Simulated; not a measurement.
An input:

```yaml
crystal:
  lattice:
    - [3.1953117571, 0.0, 0.0]
    - [-1.5976558785, 2.7672211547, 0.0]
    - [0.0, 0.0, 5.1879445662]
  atoms:
    - { symbol: Mg, position: [0.3333333333, 0.6666666667, 0.25] }
    - { symbol: Mg, position: [0.6666666667, 0.3333333333, 0.75] }
hamiltonian:
  xc: pbe
  pseudopotentials:
    kind: paw
    paw:
      Mg: "pseudopotentials/Mg.paw"
basis:
  ecutwfc: 420
  fft_grid_basis: typed
kpoints:
  mp_grid: { grid: [19, 19, 10], shift: [0, 0, 0] }
magnetization:
  spin_polarized: false
scf:
  occupations: { method: fermi_dirac, width: 0.1 }
output:
  stress: true
```

and its output:

```
Engine: dft, x86_64-unknown-linux-gnu
Pseudopotentials: kind: paw
Pseudopotential: Mg, paw, valence charge 10, recommended cutoff 420 eV (normal) 
Functional definition: PBE
  parameter kappa = 0.804
  parameter beta = 0.06672455060314922
  exchange = pbe_x(kappa = kappa, mu = beta*pi^2/3)
  correlation = pbe_c(beta = beta)
Crystal: 2 atoms, lattice volume = 45.873 Å³
Basis set: ecut = 420 eV, 917 PW (Γ)
Bands: 14, of which v1, the nominal top of the filled ones, is band 10 counted from 1 (9 counted from 0)
Symmetry: 24 space group operations
Space group: P63/mmc (ITA 194), of the structure as read, at distance tolerance 3.6e-5 Å
k-points: 240 of 3610
Non-local potential: Mg, projectors of the file, l = 0: 3, l = 1: 2, l = 2: 1
PAW form: soft (Blöchl's): semilocal exchange-correlation on the pseudo side does not see the compensation charge
PAW one-centre angular grid: Mg, 110 points (default); XC on 64 Gauss nodes
Initial density: superposition of atomic densities (neutral atoms: chi_scale 0, normalization atom), corrected by the library's trained network
Initial wavefunctions: pseudopotential atomic-orbital guess
Functional: x = pbe(κ = 0.804, μ = 0.2195149727645171), c = pbe(β = 0.06672455060314922)
SCF iter   1: F=—  HF=-3847.617468 eV  |F-HF|=—  |Δ(HF+E_count)|=         —  Δρ=8.58e-4  dr2=3.95e-4  ethr=1.77e-3  ⟨swp⟩=5.0  Hψ=16826  notcnv=0
SCF iter   2: F=—  HF=-3847.617092 eV  |F-HF|=—  |Δ(HF+E_count)|=   3.76e-4  Δρ=5.61e-4  dr2=1.71e-4  ethr=1.97e-6  ⟨swp⟩=2.0  Hψ=7080  notcnv=0
SCF iter   3: F=—  HF=-3847.617106 eV  |F-HF|=—  |Δ(HF+E_count)|=   1.44e-5  Δρ=2.52e-4  dr2=1.47e-5  ethr=8.54e-7  ⟨swp⟩=2.0  Hψ=5778  notcnv=0
SCF iter   4: F=—  HF=-3847.617094 eV  |F-HF|=—  |Δ(HF+E_count)|=   1.26e-5  Δρ=9.64e-5  dr2=1.92e-6  ethr=7.36e-8  ⟨swp⟩=2.0  Hψ=5344  notcnv=0
iter 5 did not close the SCF: its close was put off for the readings that it lacked (scf_convergence_deferred on its scf_iter line)
SCF iter   5: F=-3847.617092 eV  HF=-3847.617092 eV  |F-HF|=1.68e-8  |Δ(HF+E_count)|=   1.79e-6  Δρ=1.04e-5  dr2=1.90e-8  ethr=9.60e-9  ⟨swp⟩=2.0  Hψ=5541  notcnv=0
SCF iter   6: F=-3847.617092 eV  HF=-3847.617092 eV  |F-HF|=5.11e-9  |Δ(HF+E_count)|=   3.79e-9  Δρ=4.33e-6  dr2=3.50e-9  ethr=9.51e-11  ⟨swp⟩=1.9  Hψ=10535  notcnv=0
SCF 1 converged in 6 iterations: F = -3847.617092 eV  dr2 = 3.50e-9
SCF converged after 6 iterations
Free energy (F): -3847.617092 eV
Harris-Foulkes:  -3847.617092 eV  (|F-HF|=5.11e-9)
Internal energy: -3847.587900 eV  (E = F + TS)
E sigma→0 (E₀):  -3847.602496 eV
Entropy (-TS):   -0.029192 eV (-14.596 meV/atom)
Fermi energy:    5.663005 eV
--- Per-component energies (eV) ---
  E_band       = -714.728972
  E_kinetic    = 149.684931
  E_local      = -3240.131526  (includes V_loc(G=0)·N_el)
  E_nonlocal   = 191.379011
  E_hartree    = 1157.093929
  E_xc         = -56.829738
  E_vxc        = -73.311649  (∫ρ·V_xc dr)
  E_paw        = -585.045729  (= ΣΔE_a)
  E_vpaw       = -56.540237  (= ΣTr[D̂ρ^β])
  E_aug_tail   = -0.000007  (compensation charges beyond the density's cutoff)
  E_ewald      = -1463.738771
  E_smearing   = -0.029192  (= −TS)
  E_closure    = -0.000000  (closes the sum)
  Σ components = -3847.617092   (vs F -3847.617092, Δ=0.00e0)
--- Stress (GPa, compression-positive) ---
        0.065136      -0.000000      -0.000000
       -0.000000       0.065136       0.000000
       -0.000000       0.000000       0.074372
  P = ⅓ Tr σ = 0.0682 GPa (0.682 kbar)
```

Run time: the PBE equation of state behind this (2 atoms in its input) took 7.1 s (wall time) on one thread (processor not recorded). The program was a development build.
